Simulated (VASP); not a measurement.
# Y (an interface model) in VASP: notebook

The runs below take Y (an interface model) through single point, with PBE, PBE+D3(BJ).

All numbers are computed with VASP 6.6.1; they aren't measurements. Logs are shortened: lines on timing, memory, paths and dates and some standing lists are left out, and cuts for length are marked.

### Step 1. The crystal as given

The cell holds a interface, 8 atoms: a = 3.645 Å, b = 3.645 Å, c = 22.819 Å, α = 90.00°, β = 90.00°, γ = 120.00°.

The cell was built by a generator and needn't be a form met in nature.

### Step 2. Single point, PBE

INCAR reads:

```
SYSTEM = Y
PREC = Accurate
ENCUT = 520
EDIFF = 1E-6
ISMEAR = 1
SIGMA = 0.1
LREAL = .FALSE.
LASPH = .TRUE.
NELM = 60
ALGO = Normal
ISIF = 2
LWAVE = .FALSE.
LCHARG = .FALSE.
GGA = PE
NBANDS = 54
KPAR = 2
```

KPOINTS reads:

```
regular mesh
0
G
  21 21 5
  0 0 0
```

POSCAR reads:

```
Y                                       
1.0
    3.6447193500      0.0000000000      0.0000000000
   -1.8223596800      3.1564196000      0.0000000000
    0.0000000000      0.0000000000     22.8185979305
  Y             
     8
Direct
     0.0000000000000000    0.0000000000000000    0.0004589918776446
     0.3333330000000032    0.6666669999999968    0.1250000000000000
     0.0000000000000000    0.0000000000000000    0.2495410081223554
     0.3333330000000032    0.6666669999999968    0.3750000000000000
     0.6666669999999968    0.3333330000000032    0.5004589918776446
     0.3333330000000032    0.6666669999999968    0.6250000000000000
     0.6666669999999968    0.3333330000000032    0.7495410081223554
     0.3333330000000032    0.6666669999999968    0.8750000000000000
```

Potentials or basis: VASP PAW PBE potentials, release 64 (Y_sv).

Command:

```sh
$ cat potpaw_PBE.64/Y_sv/POTCAR > POTCAR
$ mpirun -np 2 vasp_std > vasp.out
```

OUTCAR:

```text
SYSTEM = Y
   PREC = Accurate
   ENCUT = 520
   EDIFF = 1E-6
   ISMEAR = 1
   LREAL = .FALSE.
   LASPH = .TRUE.
   NELM = 60
   ISIF = 2
   GGA = PE

 ion  position               nearest neighbor table
   1  0.000  0.000  0.000-   2 3.54   2 3.54   2 3.54   8 3.55   8 3.55   8 3.55
   2  0.333  0.667  0.125-   1 3.54   3 3.54   1 3.54   3 3.54   1 3.54   3 3.54
   3  0.000  0.000  0.250-   2 3.54   2 3.54   2 3.54   4 3.55   4 3.55   4 3.55
   4  0.333  0.667  0.375-   5 3.55   3 3.55   5 3.55   3 3.55   3 3.55   5 3.55
   5  0.667  0.333  0.500-   6 3.54   6 3.54   6 3.54   4 3.55   4 3.55   4 3.55
   6  0.333  0.667  0.625-   5 3.54   7 3.54   5 3.54   7 3.54   5 3.54   7 3.54
   7  0.667  0.333  0.750-   6 3.54   6 3.54   6 3.54   8 3.55   8 3.55   8 3.55
   8  0.333  0.667  0.875-   7 3.55   1 3.55   7 3.55   1 3.55   1 3.55   7 3.55

  LATTYP: Found a hexagonal cell.
 ALAT       =     3.6447193500
 C/A-ratio  =     6.2607283961

  Lattice vectors:

 A1 = (   3.6447193500,   0.0000000000,   0.0000000000)
 A2 = (  -1.8223596800,   3.1564196000,   0.0000000000)
 A3 = (   0.0000000000,   0.0000000000,  22.8185979305)

Analysis of symmetry for initial positions (statically):
=====================================================================
 Subroutine PRICEL returns:
 Original cell was already a primitive cell.

 Routine SETGRP: Setting up the symmetry group for a
 hexagonal supercell.

 Subroutine GETGRP returns: Found 24 space group operations
 (whereof  6 operations were pure point group operations)
 out of a pool of 24 trial point group operations.

The static configuration has the point symmetry C_3v.
 The point group associated with its full space group is D_6h.

Analysis of symmetry for dynamics (positions and initial velocities):
=====================================================================
 Subroutine PRICEL returns:
 Original cell was already a primitive cell.

 Routine SETGRP: Setting up the symmetry group for a
 hexagonal supercell.

 Subroutine GETGRP returns: Found 24 space group operations
 (whereof  6 operations were pure point group operations)
 out of a pool of 24 trial point group operations.

The dynamic configuration has the point symmetry C_3v.
 The point group associated with its full space group is D_6h.

 Subroutine INISYM returns: Found 24 space group operations
 (whereof  6 operations are pure point group operations),
 and found     1 'primitive' translations

----------------------------------------------------------------------------------------

                                     Primitive cell

  volume of cell :     262.5112

  direct lattice vectors                    reciprocal lattice vectors
     3.644719350  0.000000000  0.000000000     0.274369548  0.158407330  0.000000000
    -1.822359680  3.156419600  0.000000000     0.000000000  0.316814659  0.000000000
     0.000000000  0.000000000 22.818597931     0.000000000  0.000000000  0.043823902

  length of vectors
     3.644719350  3.644719399 22.818597931     0.316814663  0.316814659  0.043823902

  position of ions in fractional coordinates (direct lattice)
     0.000000000  0.000000000  0.000458992
     0.333333000  0.666667000  0.125000000
     0.000000000  0.000000000  0.249541008
     0.333333000  0.666667000  0.375000000
     0.666667000  0.333333000  0.500458992
     0.333333000  0.666667000  0.625000000
     0.666667000  0.333333000  0.749541008
     0.333333000  0.666667000  0.875000000

  ion indices of the primitive-cell ions
   primitive index   ion index
                 1           1
                 2           2
                 3           3
                 4           4
                 5           5
                 6           6
                 7           7
                 8           8

----------------------------------------------------------------------------------------

 KPOINTS: regular mesh

Automatic generation of k-mesh.
 Grid dimensions read from file:
 generate k-points for:   21   21    5

 Generating k-lattice:

  Cartesian coordinates                     Fractional coordinates (reciprocal lattice)
     0.013065217  0.007543206  0.000000000     0.047619048  0.000000000  0.000000000
     0.000000000  0.015086412  0.000000000     0.000000000  0.047619048  0.000000000
     0.000000000  0.000000000  0.008764780     0.000000000  0.000000000  0.200000000

  Length of vectors
     0.015086413  0.015086412  0.008764780

  Shift w.r.t. Gamma in fractional coordinates (k-lattice)
     0.000000000  0.000000000  0.000000000

 Subroutine IBZKPT returns following result:
 ===========================================

 Found    144 irreducible k-points:

 Following reciprocal coordinates:
            Coordinates               Weight
  0.000000  0.000000  0.000000      1.000000
  0.047619 -0.000000  0.000000      6.000000
  0.095238 -0.000000  0.000000      6.000000
  0.142857 -0.000000  0.000000      6.000000
  0.190476 -0.000000  0.000000      6.000000
  0.238095  0.000000  0.000000      6.000000
[... 16 lines left out ...]
  0.142857  0.095238  0.000000     12.000000
  0.190476  0.095238  0.000000     12.000000
 [... further k-points ...]
   k-points           NKPTS =    144   k-points in BZ     NKDIM =    144   number of bands    NBANDS=     54
   number of dos      NEDOS =    301   number of ions     NIONS =      8
   total plane-waves  NPLWV = 141120
   dimension x,y,z NGX =    28 NGY =   28 NGZ =  180
   dimension x,y,z NGXF=    56 NGYF=   56 NGZF=  360
   ions per type =               8
   NGX,Y,Z   is equivalent  to a cutoff of  12.77, 12.77, 13.11 a.u.
   NGXF,Y,Z  is equivalent  to a cutoff of  25.54, 25.54, 26.23 a.u.
 SYSTEM =  Y
   PREC   = accura    normal or accurate (medium, high low for compatibility)
   ISTART =      0    job   : 0-new  1-cont  2-samecut
   ICHARG =      2    charge: 1-file 2-atom 10-const
   ISPIN  =      1    spin polarized calculation?
   LNONCOLLINEAR =      F non collinear calculations
   LSORBIT =      F    spin-orbit coupling
   LASPH  =      T    aspherical Exc in radial PAW
   ENCUT  =  520.0 eV  38.22 Ry    6.18 a.u.   6.78  6.78 42.43*2*pi/ulx,y,z
   NELM   =     60;   NELMIN=  2; NELMDL= -5     # of ELM steps
   EDIFF  = 0.1E-05   stopping-criterion for ELM
   LREAL  =      F    real-space projection
   EDIFFG = 0.1E-04   stopping-criterion for IOM
   NSW    =      0    number of steps for IOM
   IBRION =     -1    ionic relax: 0-MD 1-quasi-New 2-CG
   NFREE  =      0    steps in history (QN), initial steepest desc. (CG)
   ISIF   =      2    stress and relaxation
   ISYM   =      2    0-nonsym 1-usesym 2-fastsym
   POTIM  = 0.5000    time-step for ionic-motion
   TEBEG  =    0.0;   TEEND  =   0.0 temperature during run
   PSTRESS=    0.0 pullay stress
   NELECT =      88.0000    total number of electrons
   NUPDOWN=      -1.0000    fix difference up-down
   EMIN   =  10.00;   EMAX   =-10.00  energy-range for DOS
   EFERMI =   0.00;   METHOD = LEGACY
   ISMEAR =     1;   SIGMA  =   0.10  broadening in eV -4-tet -1-fermi 0-gaus
   EFERMI_NEDOS =   21; number of points for ismear=-14 and -15
   IALGO  =     38    algorithm
   IMIX   =      4    mixing-type and parameters
     AMIX     =   0.40;   BMIX     =  1.00
     AMIX_MAG =   1.60;   BMIX_MAG =  1.00
  volume/ion in A,a.u.               =      32.81       221.44
  Fermi-wavevector in a.u.,A,eV,Ry     =   1.137243  2.149077 17.596698  1.293321
  Thomas-Fermi vector in A             =   2.273948
   LORBIT       =      0    0 simple, 1 ext, 2 COOP (PROOUT), +10 PAW based schemes
   GGA     = PE    functional components
   LHFCALC =     F    Hartree Fock is set to
   AEXX    =    0.0000 exact exchange contribution
   IVDW    =     0    specifies the selected vdW correction
   LEPSILON=     F    determine dielectric tensor
   LRPA    =     F    only Hartree local field effects (RPA)
 non-spin polarized calculation
 Methfessel and Paxton  Order N= 1 SIGMA  =   0.10
  energy-cutoff  :      520.00
  volume of cell :      262.51
 maximum number of plane-waves:      7108
 NGX is ok and might be reduce to    28
   NGX = 13   NGY = 13   NGZ = 85

 number of electron      88.0000004 magnetization

 Free energy of the ion-electron system (eV)
  ---------------------------------------------------
  ext. energy  EPLUGINS =         0.00000000
  ---------------------------------------------------
  free energy    TOTEN  =       -51.42981000 eV

  energy without entropy =      -51.42956723  energy(sigma->0) =      -51.42972908

 E-fermi :   3.0262     XC(G=0):  -9.4291

 val. band max:        3.0262220553   @ k =   0.3810  -0.0000   0.2000
 cond. band min:       3.0264774537   @ k =   0.3333   0.2381   0.4000
 fundamental gap:      0.0002553984
 Fermi energy:         3.0262241010

 k-point     1 :       0.0000    0.0000    0.0000
  band No.  band energies     occupation
      1     -39.6783      2.00000
      2     -39.6748      2.00000
      3     -39.6523      2.00000
      4     -39.6371      2.00000
      5     -39.6342      2.00000
      6     -39.6198      2.00000
[... 46 lines left out ...]
     53       4.7342     -0.00000
     54       4.7483     -0.00000

 k-point     2 :       0.0476   -0.0000    0.0000
  band No.  band energies     occupation
      1     -39.6772      2.00000
      2     -39.6738      2.00000
      3     -39.6513      2.00000
      4     -39.6363      2.00000
      5     -39.6334      2.00000
      6     -39.6193      2.00000
[... 46 lines left out ...]
     53       4.7621     -0.00000
     54       4.8064     -0.00000
[... 1195 lines left out ...]
     53       4.6261     -0.00000
     54       4.7076     -0.00000

 k-point    24 :       0.1905    0.0952    0.0000
  band No.  band energies     occupation
      1     -39.6529      2.00000
      2     -39.6512      2.00000
      3     -39.6290      2.00000
      4     -39.6194      2.00000
      5     -39.6171      2.00000
      6     -39.6082      2.00000
[... 46 lines left out ...]
     53       4.5111     -0.00000
     54       4.5956     -0.00000

 [... further k-points ...]

------------------------ aborting loop because EDIFF is reached ----------------------------------------

  FORCE on cell =-STRESS in cart. coord.  units (eV):
  Direction    XX          YY          ZZ          XY          YZ          ZX
  --------------------------------------------------------------------------------------
  -------------------------------------------------------------------------------------
  Total       -0.8523979     -0.8523980     -0.0320460      0.0000000     -0.0000000      0.0000000
  in kB       -5.2024175     -5.2024176     -0.1955857      0.0000000     -0.0000000      0.0000000
  external PRESSURE =      -3.5334736 kB  Pullay stress =       0.0000000 kB

 VOLUME and BASIS-vectors are now :
 -----------------------------------------------------------------------------
  energy-cutoff  :      520.00
  volume of cell :      262.51
      direct lattice vectors                 reciprocal lattice vectors
     3.644719350  0.000000000  0.000000000     0.274369548  0.158407330  0.000000000
    -1.822359680  3.156419600  0.000000000     0.000000000  0.316814659  0.000000000
     0.000000000  0.000000000 22.818597931     0.000000000  0.000000000  0.043823902

 POSITION                                       TOTAL-FORCE (eV/Angst)
 -----------------------------------------------------------------------------------
      0.00000      0.00000      0.01047        -0.000000      0.000000      0.007622
     -0.00000      2.10428      2.85232        -0.000000      0.000000      0.000000
      0.00000      0.00000      5.69418        -0.000000      0.000000     -0.007622
     -0.00000      2.10428      8.55697         0.000000      0.000000      0.000000
      1.82236      1.05214     11.41977         0.000000     -0.000000      0.007622
     -0.00000      2.10428     14.26162         0.000000     -0.000000      0.000000
      1.82236      1.05214     17.10347         0.000000     -0.000000     -0.007622
     -0.00000      2.10428     19.96627        -0.000000      0.000000      0.000000
 -----------------------------------------------------------------------------------
    total drift:                                0.002659     -0.001535     -0.000000

  FREE ENERGIE OF THE ION-ELECTRON SYSTEM (eV)
  ---------------------------------------------------
  free  energy   TOTEN  =       -51.4298100048 eV

  energy  without entropy=      -51.4295672310  energy(sigma->0) =      -51.42972908
```

It took 28 min on 2 MPI ranks of AMD EPYC 7R13 (Zen 3), shared host; peak memory 1.4 GiB.

What came out:

- Free energy: -51.4298 eV
- Pressure: -0.4 GPa
- Largest force: 0.008 eV/Å
- Band gap on the k mesh: none (metal or under the smearing width)

Forces in eV/Å, atoms in the order of the input:
```
Y    0.000  0.000  0.008
Y    0.000  0.000  0.000
Y    0.000  0.000 -0.008
Y    0.000  0.000  0.000
Y    0.000  0.000  0.008
Y    0.000  0.000  0.000
Y    0.000  0.000 -0.008
Y    0.000  0.000  0.000
```

### Step 3. Single point, PBE

INCAR is that of step 2.

KPOINTS reads:

```
regular mesh
0
G
  5 5 1
  0 0 0
```

POSCAR is that of step 2.

Potentials or basis: VASP PAW PBE potentials, release 64 (Y_sv).

Command:

```sh
$ cat potpaw_PBE.64/Y_sv/POTCAR > POTCAR
$ mpirun -np 2 vasp_std > vasp.out
```

Wall time 88 s (2 MPI ranks of AMD EPYC 7R13 (Zen 3), shared host); peak memory 0.35 GiB.

It converged, with:

* Free energy: -51.3708 eV
* Pressure: -0.3 GPa
* Largest force: 0.075 eV/Å
* Band gap on the k mesh: none (metal or under the smearing width)

Forces on the atoms (eV/Å):
```
Y    0.000  0.000  0.075
Y    0.000  0.000  0.000
Y    0.000  0.000 -0.075
Y    0.000  0.000  0.000
Y    0.000  0.000  0.075
Y    0.000  0.000  0.000
Y    0.000  0.000 -0.075
Y    0.000  0.000  0.000
```

Stress tensor (GPa, compression positive):
```
 0.05  0.00  0.00
 0.00  0.05  0.00
 0.00  0.00 -0.89
```

Levels at points of the mesh, in eV from the Fermi level:
| k point | band 43 | band 44 | band 45 | band 46 | band 47 | band 48 |
| --- | --- | --- | --- | --- | --- | --- |
| (0.00, 0.00, 0.00) | 0.86 | 0.95 | 0.95 | 1.56 | 1.56 | 1.60 |

Caveat: the k mesh is coarse (spacing up to 0.40 Å⁻¹), so the values aren't converged.

### Step 4. Single point, PBE+D3(BJ)

INCAR: that of step 3 with these lines changed.

```diff
@@ -14,2 +14,3 @@
 GGA = PE
+IVDW = 12
 NBANDS = 54
```

KPOINTS reads:

```
regular mesh
0
G
  15 15 4
  0 0 0
```

POSCAR is that of step 3.

Command:

```sh
$ cat potpaw_PBE.64/Y_sv/POTCAR > POTCAR
$ mpirun -np 2 vasp_std > vasp.out
```

It took 15 min on 2 MPI ranks of AMD EPYC 7R13 (Zen 3), shared host; peak memory 0.89 GiB.

Results (log left out):

| Property | Result |
| --- | --- |
| Free energy | -54.1106 eV |
| Pressure | -2.0 GPa |
| Band gap on the k mesh | none (metal or under the smearing width) |
| Dispersion energy per atom | -0.335 eV |

Forces in eV/Å, atoms in the order of the input:
```
Y    0.000  0.000  0.002
Y    0.000  0.000  0.000
Y    0.000  0.000 -0.002
Y    0.000  0.000  0.000
Y    0.000  0.000  0.002
Y    0.000  0.000  0.000
Y    0.000  0.000 -0.002
Y    0.000  0.000  0.000
```

Stress tensor (GPa, compression positive):
```
-2.20  0.00  0.00
 0.00 -2.20  0.00
 0.00  0.00 -1.68
```

Levels at points of the mesh, in eV from the Fermi level:
```csv
k point,band 41,band 42,band 43,band 44,band 45,band 46,band 47,band 48
"(0.00, 0.00, 0.00)",0.62,0.70,0.86,0.94,0.95,1.55,1.55,1.58
"(0.00, 0.00, 0.50)",0.68,0.68,0.80,0.80,1.29,1.29,1.59,1.59
```

### Step 5. Single point, PBE

INCAR: that of step 4 with these lines changed.

```diff
@@ -4,4 +4,4 @@
 EDIFF = 1E-6
-ISMEAR = 1
-SIGMA = 0.1
+ISMEAR = 0
+SIGMA = 0.6
 LREAL = .FALSE.
@@ -14,3 +14,2 @@
 GGA = PE
-IVDW = 12
 NBANDS = 54
```

KPOINTS is that of step 4.

POSCAR is that of step 4.

Command:

```sh
$ cat potpaw_PBE.64/Y_sv/POTCAR > POTCAR
$ mpirun -np 2 vasp_std > vasp.out
```

Wall time 23 min (2 MPI ranks of AMD EPYC 7R13 (Zen 3), shared host); peak memory 0.9 GiB.

It converged, with:

```
Free energy            : -52.6313 eV
Pressure               : 0.4 GPa
Largest force          : 0.020 eV/Å
Band gap on the k mesh : none (metal or under the smearing width)
```

Forces in eV/Å, atoms in the order of the input:
```
Y    0.000  0.000  0.020
Y    0.000  0.000  0.000
Y    0.000  0.000 -0.020
Y    0.000  0.000  0.000
Y    0.000  0.000  0.020
Y    0.000  0.000  0.000
Y    0.000  0.000 -0.020
Y    0.000  0.000  0.000
```

Stress tensor (GPa, compression positive):
```
0.09 0.00 0.00
0.00 0.09 0.00
0.00 0.00 1.16
```

Levels at points of the mesh, in eV from the Fermi level:
| k point | band 41 | band 42 | band 43 | band 44 | band 45 | band 46 | band 47 | band 48 |
| --- | --- | --- | --- | --- | --- | --- | --- | --- |
| (0.00, 0.00, 0.00) | 0.63 | 0.69 | 0.87 | 0.93 | 0.95 | 1.56 | 1.56 | 1.58 |
| (0.00, 0.00, 0.50) | 0.69 | 0.69 | 0.80 | 0.80 | 1.29 | 1.29 | 1.60 | 1.60 |

### Step 6. Overview

```csv
level,k mesh,smearing,mesh quality,gap on the mesh (eV),pressure (GPa),largest force (eV/Å)
PBE,21 × 21 × 5,methfessel-paxton 0.1 eV,not flagged,none,-0.4,0.01
PBE,5 × 5 × 1,methfessel-paxton 0.1 eV,coarse,none,-0.3,0.07
PBE+D3(BJ),15 × 15 × 4,methfessel-paxton 0.1 eV,not flagged,none,-2.0,-
PBE,15 × 15 × 4,gaussian 0.6 eV,not flagged,none,0.4,0.02
```

Alike in all rows: task single point; potentials or basis VASP PAW PBE potentials, release 64 (Y_sv); no spin polarisation; cell as given; cutoff (eV) 520.

Caveats: some runs use coarse meshes.

Absolute energies hang on the potentials; compare differences alone.
